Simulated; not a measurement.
# Mg2Si: band gap under strain

How does strain move the band edges of Mg2Si built on the antifluorite prototype, and do the functionals agree on it? States: +2.0 % strain along z alone; +3.0 % strain along z alone; +4.0 % strain along z alone.

Code: an electronic-structure code. PAW datasets, plane waves. Computed at 0 K without zero-point motion; spin polarisation is off.

**1. Starting point**

The unstrained cell was relaxed with r2SCAN; in each strained cell the atoms were relaxed again with r2SCAN. Names of k-points are those of the unstrained zone, where strain can split equivalent points. First state: +2.0 % strain along z alone.

It is tetragonal, I4/mmm (No. 139); a = 4.482 Å, c = 6.465 Å in the conventional setting, 21.64 Å³ an atom. Near Si stand 8 Mg at 2.76 Å; near Mg stand 4 Si at 2.76 Å and 4 Mg at 3.17 Å.

Coordinates:

Space group I4/mmm (No. 139). a = 4.482 Å, b = 4.482 Å, c = 6.465 Å, α = 90.00°, β = 90.00°, γ = 90.00°
| atom | site | symmetry | x | y | z |
| --- | --- | --- | --- | --- | --- |
| Si | 2a | 4/mmm | 0.0000 | 0.0000 | 0.0000 |
| Mg | 4d | -4m2 | 0.0000 | 0.5000 | 0.2500 |

From earlier runs on the unstrained cell: PBE 0.20 eV, r2SCAN 0.45 eV, HSE06 0.56 eV; a = 6.338 Å.

**2. +2.0 % strain along z alone: PBE**

File input.yaml:

```yaml
crystal:
  lattice:
    - [0.0, 3.1689631855, 3.2323424492]
    - [3.1689631855, 0.0, 3.2323424492]
    - [3.1689631855, 3.1689631855, 0.0]
  atoms:
    - { symbol: Si, position: [0.0, 0.0, 0.0] }
    - { symbol: Mg, position: [0.25, 0.25, 0.25] }
    - { symbol: Mg, position: [0.75, 0.75, 0.75] }
kpoints:
  mp_grid: { grid: [8, 8, 8] }
  band_path:
    path:
      - [0.0, 0.0, 0.0]
      - [0.5, 0.0, 0.5]
      - [0.625, 0.25, 0.625]
      - [0.375, 0.375, 0.75]
      - [0.5, 0.5, 0.5]
      - [0.5, 0.25, 0.75]
      - [0.0, 0.5, 0.5]
    npoints: 1
hamiltonian:
  xc: pbe
scf:
  occupations: { method: fermi_dirac, width: 0.02 }
  n_extra_bands: 4
output:
  forces: true
  stress: true
  eigenvalues: true
  write_density: true
  write_potential: true
  elf: true
  volumetric_format: npy
```

Started as:

```console
dft run input.yaml --threads 2 --pin off --max-ram 29491MiB --backend cpu --events-out ev --progress --plain --runs-dir out
```

The log of the run (excerpt; [...] marks lines left out):

```text
scf.n_extra_bands = 4 over 12 filled bands (N_el = 24.0): the run solves 16 bands
[...]
Pseudopotentials: kind: paw
Pseudopotential: Si, paw, valence charge 4, recommended cutoff 420 eV (normal), Si.paw
Pseudopotential: Mg, paw, valence charge 10, recommended cutoff 420 eV (normal), Mg.paw
Functional definition: PBE
[...]
Crystal: 3 atoms, lattice volume = 64.920 Å³
Basis set: ecut = 420 eV, 1267 PW (Γ), exchange–correlation on 64×64×60 points (8 copies of the dense FFT grid, shifted against one another)
Bands: 16, of which v1, the nominal top of the filled ones, is band 12 counted from 1 (11 counted from 0)
Symmetry: 16 space group operations
Space group: I4/mmm (ITA 139), of the structure as read, at distance tolerance 4.0e-5 Å
k-points: 59 of 512
[...]
SCF iter   1: F=—  HF=-4483.893545 eV  |F-HF|=—  |Δ(HF+E_count)|=         —  Δρ=4.14e-3  dr2=2.98e-2  ethr=1.77e-3  ⟨swp⟩=6.0  Hψ=4994  notcnv=0
[...]
SCF iter   6: F=-4483.884434 eV  HF=-4483.884434 eV  |F-HF|=9.09e-11  |Δ(HF+E_count)|=   7.82e-9  Δρ=5.08e-7  dr2=2.54e-10  ethr=3.98e-11  ⟨swp⟩=5.2  Hψ=4762  notcnv=0
[...]
NSCF: frozen V_eff on 7 k-points
SCF converged after 6 iterations
Free energy (F): -4483.884434 eV
[...]
E sigma→0 (E₀):  -4483.884422 eV
Entropy (-TS):   -0.000025 eV (-0.008 meV/atom)
Fermi energy:    5.883148 eV
[...]
--- Forces (eV/Å), atoms counted from 1 ---
  atom   1  Si    -0.00000000     0.00000000     0.00000000
  atom   2  Mg    -0.00000000    -0.00000000     0.00000000
  atom   3  Mg     0.00000000     0.00000000     0.00000000
[...]
--- Stress (GPa, compression-positive) ---
        0.231329       0.000000       0.000000
        0.000000       0.231329       0.000000
        0.000000       0.000000      -1.604630
  P = ⅓ Tr σ = -0.3807 GPa (-3.807 kbar)
--- Band table (eV; the first three rows and the last of 59) ---
  k-point 0: bands = ["-70.1672", "-70.1643", "-36.9285", "-36.9285", "-36.9221", "-36.9134", "-36.9134", "-36.9110", "-3.2805", "5.7101", "5.7987", "5.7987", "7.5626", "8.2940", "8.2940", "8.3942"]
[...]
```

It took 1.4 s on 2 threads of AMD EPYC 7R13 (Zen 3), shared host; peak memory 0.49 GiB.

Gap with PBE: 0.17 eV, valence top at Γ, conduction bottom at X. Least direct gap: 1.76 eV.

Levels at the named points, in eV from the top of band v (v: the last filled band by count, c: the next):

```
point    v−1      v     c   c+1
    Γ   0.00   0.00  1.76  2.50
    X  -2.01  -1.96  0.17  0.30
    U  -3.44  -1.67  0.63  2.86
    K  -3.40  -1.56  0.77  3.06
    L  -0.79  -0.66  1.17  2.48
    W  -3.53  -2.64  2.68  3.47
```

Axes a, b and c in the maps are those of this run's conventional cell (a, b, c = 4.482, 4.482, 6.465 Å).

Density in a lattice plane of the grid's cell (edges 4.48 and 6.46 Å, at 0.000 of the third edge), which holds Si and Mg.

Ten even steps from ' ' (0.02 e/Å³) to '@' (28.34 e/Å³):
```
                                
                                
                                
              ::++::            
            ..**@@**..          
              ::++::            
                                
                                
                                
                                
                                
                                
                                
              ::++::            
            ..**@@**..          
              ::++::            
                                
                                
                                
                                
```
Columns run along the first of these edges and rows up along the second, over one cell in 16 and 20 even steps from the bottom left corner. Atoms in the plane (fractional): Si at (0.00, 0.00), Mg at (0.50, 0.75), Mg at (0.50, 0.25).

ELF in the same plane.

Values, 12 rows by 8 columns:
```
0.43 0.71 0.81 0.38 0.09 0.38 0.81 0.71
0.77 0.79 0.56 0.13 0.38 0.13 0.56 0.79
0.60 0.57 0.17 0.37 0.18 0.37 0.17 0.57
0.20 0.19 0.09 0.14 0.38 0.14 0.09 0.19
0.04 0.06 0.12 0.12 0.09 0.12 0.12 0.06
0.02 0.04 0.13 0.28 0.34 0.28 0.13 0.04
0.04 0.06 0.12 0.12 0.09 0.12 0.12 0.06
0.20 0.19 0.09 0.14 0.38 0.14 0.09 0.19
0.60 0.57 0.17 0.37 0.18 0.37 0.17 0.57
0.77 0.79 0.56 0.13 0.38 0.13 0.56 0.79
0.43 0.71 0.81 0.38 0.09 0.38 0.81 0.71
0.52 0.47 0.81 0.62 0.34 0.62 0.81 0.47
```
Columns run along the first of these edges and rows up along the second, over one cell in 8 and 12 even steps from the bottom left corner. Atoms in the plane (fractional): Si at (0.00, 0.00), Mg at (0.50, 0.75), Mg at (0.50, 0.25).

Both are smooth fields of the valence electrons: close to the nuclei they are not physical.

Maxima of ELF outside the ion cores: 0.83 on the Si–Mg line, 1.1 Å from Si; 0.83 in the shell around Si, 1.1 Å from Si.

**3. +2.0 % strain along z alone: r2SCAN**

input.yaml, as its differences from that of step 2:

```diff
@@ -22,5 +22,5 @@
 hamiltonian:
-  xc: pbe
+  xc: r2scan
 scf:
-  occupations: { method: fermi_dirac, width: 0.02 }
+  occupations: { method: fixed }
   n_extra_bands: 4
@@ -30,5 +30 @@
   eigenvalues: true
-  write_density: true
-  write_potential: true
-  elf: true
-  volumetric_format: npy
```

Started as:

```console
dft run input.yaml --threads 2 --pin off --max-ram 29491MiB --backend cpu --events-out ev --progress --plain --runs-dir out
```

The log of the run (excerpt; [...] marks lines left out):

```text
scf.n_extra_bands = 4 over 12 filled bands (N_el = 24.0): the run solves 16 bands
[...]
[... 1 set-up line as earlier in the session ...]
Pseudopotential: Si, paw, valence charge 4, recommended cutoff 500 eV (meta_gga), Si.paw
Pseudopotential: Mg, paw, valence charge 10, recommended cutoff 500 eV (meta_gga), Mg.paw
Functional definition: r2SCAN
[...]
Crystal: 3 atoms, lattice volume = 64.920 Å³
Basis set: ecut = 500 eV, 1655 PW (Γ), exchange–correlation on 144×144×144 points (64 copies of the dense FFT grid, shifted against one another)
Bands: 16, of which v1, the nominal top of the filled ones, is band 12 counted from 1 (11 counted from 0)
[... 2 set-up lines as earlier in the session ...]
k-points: 59 of 512
[...]
SCF iter   6: F=-4492.478263 eV  HF=-4492.478263 eV  |F-HF|=7.09e-10  |Δ(HF+E_count)|=   7.03e-8  Δρ=1.03e-6  dr2=1.30e-9  dr2_τ=2.29e-11  ethr=8.28e-11  ⟨swp⟩=4.3  Hψ=4078  notcnv=0
[...]
NSCF: frozen V_eff on 7 k-points
SCF converged after 6 iterations
Free energy (F): -4492.478263 eV
[...]
E sigma→0 (E₀):  -4492.478263 eV
Fermi energy:    5.729107 eV
[...]
--- Forces (eV/Å), atoms counted from 1 ---
  atom   1  Si    -0.00000000     0.00000000    -0.00000000
  atom   2  Mg     0.00000000    -0.00000000     0.00000000
  atom   3  Mg     0.00000000    -0.00000000     0.00000000
[...]
--- Stress (GPa, compression-positive) ---
       -0.423297       0.000000       0.000000
        0.000000      -0.423297       0.000000
        0.000000       0.000000      -2.460796
  P = ⅓ Tr σ = -1.1025 GPa (-11.025 kbar)
--- Band table (eV; the first three rows and the last of 59) ---
  k-point 0: bands = ["-73.1779", "-73.1750", "-38.2854", "-38.2854", "-38.2787", "-38.2695", "-38.2695", "-38.2671", "-3.7580", "5.6357", "5.7291", "5.7291", "8.0696", "8.4824", "8.4824", "8.5911"]
[...]
```

It took 3.4 s on 2 threads of AMD EPYC 7R13 (Zen 3), shared host; peak memory 0.71 GiB.

Gap with r2SCAN: 0.41 eV, valence top at Γ, conduction bottom at X. Least direct gap: 2.31 eV.

Stress along x, y, z: -0.42, -0.42, -2.46 GPa (compression positive).

**4. +2.0 % strain along z alone: HSE06**

input.yaml, as its differences from that of step 3:

```diff
@@ -10,3 +10,3 @@
 kpoints:
-  mp_grid: { grid: [8, 8, 8] }
+  mp_grid: { grid: [6, 6, 6] }
   band_path:
@@ -22,3 +22,3 @@
 hamiltonian:
-  xc: r2scan
+  xc: hse06
 scf:
```

The log of the run (excerpt; [...] marks lines left out):

```text
Warning: output.stress: scf.convergence.dr2_threshold = 1e-7 eV (the SCF's general default) is looser than the 3e-10 eV advised for a printed stress (1e-10 eV for each atom of the cell: 3). What an SCF threshold leaves in a stress goes as its square root, and in the free energy as the [...]
Warning: output.stress: scf.exx.energy_threshold = 1e-6 eV is looser than the 3e-8 eV advised for a stress under a hybrid functional (1e-8 eV for each atom of the cell: 3). Every SCF of the exchange loop can meet its threshold on dr2 while the loop round them stops early: no threshold on [...]
scf.n_extra_bands = 4 over 12 filled bands (N_el = 24.0): the run solves 16 bands
[...]
[... 3 set-up lines as earlier in the session ...]
Functional definition: HSE06
[...]
davidson cushion auto → on  (no smearing: the cushion is to keep the highest requested band from converging to the state above it; pin scf.eigensolver.cushion to override)
Crystal: 3 atoms, lattice volume = 64.920 Å³
[...]
hybrid outer 2: dexx = +1.537e-7 eV, tail = 3.32e-8 eV, Δε = 1.75e-3 eV (about 1.08e-4 eV left of the loop's levels)
NSCF: frozen V_eff on 7 k-points
hybrid SCF converged: 2 outer / 9 inner (+4 warm-up), last move |dexx| = 1.54e-7 eV, tail = 3.32e-8 eV
Stability not checked: this state was not tested for a lower state beside it, because the functional holds exact exchange (a hybrid, or Hartree-Fock), whose exchange loop this test does not read (fock_operator; see scf.lower_state_search)
Free energy (F): -4484.981930 eV
Frozen-core exchange: fock
[...]
E sigma→0 (E₀):  -4484.981930 eV
Fermi energy:    5.557382 eV
[...]
--- Forces (eV/Å), atoms counted from 1 ---
  atom   1  Si     0.00000000    -0.00000000    -0.00000000
  atom   2  Mg    -0.00000000    -0.00000000     0.00000000
  atom   3  Mg    -0.00000000     0.00000000     0.00000000
[...]
--- Stress (GPa, compression-positive) ---
       -0.462908       0.000000       0.000000
        0.000000      -0.462908      -0.000000
        0.000000       0.000000      -2.453741
  P = ⅓ Tr σ = -1.1265 GPa (-11.265 kbar)
--- Band table (eV; the first three rows and the last of 30) ---
  k-point 0: bands = ["-75.7253", "-75.7221", "-40.6218", "-40.6218", "-40.6150", "-40.6073", "-40.6073", "-40.6044", "-4.6448", "5.4654", "5.5574", "5.5574", "7.9320", "8.6103", "8.6103", "8.7150"]
[...]
```

Run time: 34 s. Hardware: 1 × NVIDIA H100 80GB HBM3 with 2 threads of AMD EPYC 7R13 (Zen 3), shared host; peak host memory 2.5 GiB.

HSE06 gives an indirect gap of 0.52 eV, from Γ to X; the least direct gap is 2.37 eV.

**5. +3.0 % strain along z alone: PBE**

Space group I4/mmm (No. 139), tetragonal; conventional cell a = 4.482 Å, c = 6.528 Å, 21.85 Å³ an atom. Si has 8 Mg at 2.77 Å; Mg has 4 Si at 2.77 Å and 4 Mg at 3.17 Å.

input.yaml, as its differences from that of step 4:

```diff
@@ -2,4 +2,4 @@
   lattice:
-    - [0.0, 3.1689631855, 3.2323424492]
-    - [3.1689631855, 0.0, 3.2323424492]
+    - [0.0, 3.1689631855, 3.264032081]
+    - [3.1689631855, 0.0, 3.264032081]
     - [3.1689631855, 3.1689631855, 0.0]
@@ -10,3 +10,3 @@
 kpoints:
-  mp_grid: { grid: [6, 6, 6] }
+  mp_grid: { grid: [8, 8, 8] }
   band_path:
@@ -22,5 +22,5 @@
 hamiltonian:
-  xc: hse06
+  xc: pbe
 scf:
-  occupations: { method: fixed }
+  occupations: { method: fermi_dirac, width: 0.02 }
   n_extra_bands: 4
```

Started as:

```console
dft run input.yaml --threads 2 --pin off --max-ram 29491MiB --backend cpu --events-out ev --progress --plain --runs-dir out
```

The log of the run:

```text
scf.n_extra_bands = 4 over 12 filled bands (N_el = 24.0): the run solves 16 bands
Engine: dft, x86_64-unknown-linux-gnu
[... 4 set-up lines as earlier in the session ...]
  parameter kappa = 0.804
  parameter beta = 0.06672455060314922
  exchange = pbe_x(kappa = kappa, mu = beta*pi^2/3)
  correlation = pbe_c(beta = beta)
Crystal: 3 atoms, lattice volume = 65.557 Å³
Basis set: ecut = 420 eV, 1267 PW (Γ), exchange–correlation on 64×64×60 points (8 copies of the dense FFT grid, shifted against one another)
Bands: 16, of which v1, the nominal top of the filled ones, is band 12 counted from 1 (11 counted from 0)
[... 2 set-up lines as earlier in the session ...]
k-points: 59 of 512
Non-local potential: Si, projectors of the file, l = 0: 2, l = 1: 2, l = 2: 2
Non-local potential: Mg, projectors of the file, l = 0: 3, l = 1: 2, l = 2: 1
PAW form: soft (Blöchl's): semilocal exchange-correlation on the pseudo side does not see the compensation charge
PAW one-centre angular grid: Si, 110 points (default); XC on 64 Gauss nodes
PAW one-centre angular grid: Mg, 110 points (default); XC on 64 Gauss nodes
Initial density: superposition of atomic densities (neutral atoms: chi_scale 0, normalization atom), corrected by the library's trained network
Initial wavefunctions: pseudopotential atomic-orbital guess
Functional: x = pbe(κ = 0.804, μ = 0.2195149727645171), c = pbe(β = 0.06672455060314922)
SCF iter   1: F=—  HF=-4483.884537 eV  |F-HF|=—  |Δ(HF+E_count)|=         —  Δρ=4.01e-3  dr2=2.82e-2  ethr=1.77e-3  ⟨swp⟩=6.0  Hψ=5003  notcnv=0
preconditioner: auto → none  [insulator: Δε(μ)=0.073 eV  Ē_g=6.914 eV  σ=0.020 eV  W_gap=0.72  n_scr=14 (ndim 8)  ℏωp=13.0 eV  f_vac=0.013  D(μ)=0.10/eV (n_scr^D=0)  ε∞_Penn≈4.5]
SCF iter   2: F=—  HF=-4483.875793 eV  |F-HF|=—  |Δ(HF+E_count)|=   8.74e-3  Δρ=1.02e-3  dr2=7.44e-4  ethr=1.17e-4  ⟨swp⟩=2.9  Hψ=1907  notcnv=0
SCF iter   3: F=—  HF=-4483.875874 eV  |F-HF|=—  |Δ(HF+E_count)|=   8.07e-5  Δρ=4.62e-4  dr2=1.71e-4  ethr=3.10e-6  ⟨swp⟩=1.1  Hψ=951  notcnv=0
SCF iter   4: F=—  HF=-4483.875909 eV  |F-HF|=—  |Δ(HF+E_count)|=   3.54e-5  Δρ=1.95e-5  dr2=2.42e-7  ethr=7.14e-7  ⟨swp⟩=1.5  Hψ=979  notcnv=0
SCF iter   5: F=—  HF=-4483.875893 eV  |F-HF|=—  |Δ(HF+E_count)|=   1.64e-5  Δρ=4.33e-6  dr2=8.89e-9  ethr=1.01e-9  ⟨swp⟩=2.1  Hψ=1205  notcnv=0
SCF iter   6: F=-4483.875893 eV  HF=-4483.875893 eV  |F-HF|=7.28e-11  |Δ(HF+E_count)|=   7.64e-9  Δρ=4.54e-7  dr2=2.17e-10  ethr=3.71e-11  ⟨swp⟩=2.0  Hψ=2993  notcnv=0
SCF 1 converged in 6 iterations: F = -4483.875893 eV  dr2 = 2.17e-10
NSCF: frozen V_eff on 7 k-points
SCF converged after 6 iterations
Free energy (F): -4483.875893 eV
Harris-Foulkes:  -4483.875893 eV  (|F-HF|=7.28e-11)
Internal energy: -4483.875858 eV  (E = F + TS)
E sigma→0 (E₀):  -4483.875876 eV
Entropy (-TS):   -0.000034 eV (-0.011 meV/atom)
Fermi energy:    5.808759 eV
--- Per-component energies (eV) ---
  E_band       = -709.182142
  E_kinetic    = 189.981683
  E_local      = -3418.076623  (includes V_loc(G=0)·N_el)
  E_nonlocal   = 216.790613
  E_hartree    = 1240.705803
  E_xc         = -112.368901
  E_vxc        = -120.536272  (∫ρ·V_xc dr)
  E_paw        = -1097.683036  (= ΣΔE_a)
  E_vpaw       = -58.753301  (= ΣTr[D̂ρ^β])
  E_aug_tail   = 0.000002  (compensation charges beyond the density's cutoff)
  E_ewald      = -1503.225400
  E_smearing   = -0.000034  (= −TS)
  E_closure    = 0.000000  (closes the sum)
  Σ components = -4483.875893   (vs F -4483.875893, Δ=0.00e0)
--- Forces (eV/Å), atoms counted from 1 ---
  atom   1  Si    -0.00000000     0.00000000    -0.00000000
  atom   2  Mg    -0.00000000    -0.00000000     0.00000000
  atom   3  Mg    -0.00000000     0.00000000     0.00000000
  max |Σ_I F_I| component: 1.39e-17 eV/Å
--- Stress (GPa, compression-positive) ---
        0.026533       0.000000       0.000000
        0.000000       0.026533       0.000000
        0.000000       0.000000      -2.687035
  P = ⅓ Tr σ = -0.8780 GPa (-8.780 kbar)
--- Band table (eV; the first three rows and the last of 59) ---
  k-point 0: bands = ["-70.2713", "-70.2685", "-37.0333", "-37.0333", "-37.0240", "-37.0181", "-37.0181", "-37.0145", "-3.3200", "5.5992", "5.7328", "5.7328", "7.4188", "8.1847", "8.1847", "8.3347"]
  k-point 1: bands = ["-70.2712", "-70.2686", "-37.0328", "-37.0327", "-37.0237", "-37.0187", "-37.0187", "-37.0149", "-3.1825", "4.5425", "5.4846", "5.5910", "7.6355", "8.4603", "8.5326", "8.9015"]
  k-point 2: bands = ["-70.2709", "-70.2689", "-37.0312", "-37.0311", "-37.0227", "-37.0205", "-37.0203", "-37.0160", "-2.7919", "2.9352", "5.1906", "5.3398", "7.2480", "8.6465", "8.7240", "10.3944"]
  k-point 58: bands = ["-70.2706", "-70.2691", "-37.0346", "-37.0346", "-37.0278", "-37.0170", "-37.0170", "-37.0114", "-1.4409", "1.1709", "3.8900", "3.8900", "6.0087", "6.2695", "13.5315", "13.5315"]
```

Run time: 1.3 s. Hardware: 2 threads of AMD EPYC 7R13 (Zen 3), shared host; peak memory 0.48 GiB.

PBE gives an indirect gap of 0.15 eV, from Γ to X; the least direct gap is 1.69 eV.

Band energies at the special points (eV, zero at the top of v, the last band that the electrons fill by count):

```
point    v−1      v     c   c+1
    Γ   0.00   0.00  1.69  2.45
    X  -2.04  -1.96  0.15  0.24
    U  -3.44  -1.69  0.59  2.80
    K  -3.38  -1.52  0.79  3.10
    L  -0.83  -0.63  1.10  2.45
    W  -3.50  -2.63  2.69  3.41
```

**6. +3.0 % strain along z alone: r2SCAN**

input.yaml, as its differences from that of step 5:

```diff
@@ -22,5 +22,5 @@
 hamiltonian:
-  xc: pbe
+  xc: r2scan
 scf:
-  occupations: { method: fermi_dirac, width: 0.02 }
+  occupations: { method: fixed }
   n_extra_bands: 4
```

Started as:

```console
dft run input.yaml --threads 2 --pin off --max-ram 29491MiB --backend cpu --events-out ev --progress --plain --runs-dir out
```

The log of the run (excerpt; [...] marks lines left out):

```text
scf.n_extra_bands = 4 over 12 filled bands (N_el = 24.0): the run solves 16 bands
[...]
[... 4 set-up lines as earlier in the session ...]
[...]
Crystal: 3 atoms, lattice volume = 65.557 Å³
Basis set: ecut = 500 eV, 1663 PW (Γ), exchange–correlation on 144×144×144 points (64 copies of the dense FFT grid, shifted against one another)
Bands: 16, of which v1, the nominal top of the filled ones, is band 12 counted from 1 (11 counted from 0)
[... 2 set-up lines as earlier in the session ...]
k-points: 59 of 512
[...]
SCF iter   6: F=-4492.466173 eV  HF=-4492.466173 eV  |F-HF|=6.51e-10  |Δ(HF+E_count)|=   8.53e-8  Δρ=1.10e-6  dr2=1.41e-9  dr2_τ=2.56e-11  ethr=1.04e-10  ⟨swp⟩=4.4  Hψ=4098  notcnv=0
[...]
NSCF: frozen V_eff on 7 k-points
SCF converged after 6 iterations
Free energy (F): -4492.466173 eV
[...]
E sigma→0 (E₀):  -4492.466173 eV
Fermi energy:    5.665043 eV
[...]
--- Forces (eV/Å), atoms counted from 1 ---
  atom   1  Si    -0.00000000     0.00000000     0.00000000
  atom   2  Mg     0.00000000     0.00000000     0.00000000
  atom   3  Mg     0.00000000     0.00000000     0.00000000
[...]
--- Stress (GPa, compression-positive) ---
       -0.607168       0.000000       0.000000
        0.000000      -0.607168       0.000000
        0.000000       0.000000      -3.620112
  P = ⅓ Tr σ = -1.6115 GPa (-16.115 kbar)
--- Band table (eV; the first three rows and the last of 59) ---
  k-point 0: bands = ["-73.2836", "-73.2807", "-38.3916", "-38.3916", "-38.3820", "-38.3756", "-38.3756", "-38.3719", "-3.7956", "5.5244", "5.6650", "5.6650", "7.9214", "8.3709", "8.3709", "8.5340"]
[...]
```

Run time: 3.4 s. Hardware: 2 threads of AMD EPYC 7R13 (Zen 3), shared host; peak memory 0.7 GiB.

Gap with r2SCAN: 0.39 eV, valence top at Γ, conduction bottom at X. Least direct gap: 2.21 eV.

Stress along x, y, z: -0.61, -0.61, -3.62 GPa (compression positive).

(Continued in part 2 of 2.)
